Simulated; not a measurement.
CuCl: the effect of functional

The system is CuCl, a sheet with vacuum.

```xyz
2
Lattice="3.4148 0.0000 0.0000 0.0000 3.4148 0.0000 0.0000 0.0000 23.8000" Properties=species:S:1:pos:R:3 pbc="T T T"
Cu    1.7074    1.7074    7.0001
Cl    0.0000    0.0000    7.0001
```

The cell was built by a generator and needn't be a form met in nature.

Alike in all runs:

* Program: an electronic-structure code
* Task: single point
* Potentials or basis: all-electron LAPW, scalar-relativistic
* Cutoff: 248 eV (chosen from the basis error)
* Basis error allowed: 0.002 eV/atom
* k mesh: 8 × 8 × 1
* Occupations: fermi-dirac, width 0.05 eV
* Spin: no spin polarisation

```csv
functional,gap on the mesh (eV),work function (eV)
PBE,0.34,3.70
LDA,0.25,4.18
PBEsol,?,?
```

**Question.** What does the run with functional PBEsol give?

**Answer.** gap on the mesh 0.29 eV; work function 3.84 eV.

A k mesh can miss the band edges.

Wall times with 2 atoms in the input: PBEsol single point, 9.8 s; LDA single point, 10 s; PBE single point, 10 s. They ran on 4 threads of Intel Xeon at 2.5 GHz (Skylake/Cascade Lake). Each time covers all that its run computed. The hosts were shared, and the program was a development build.
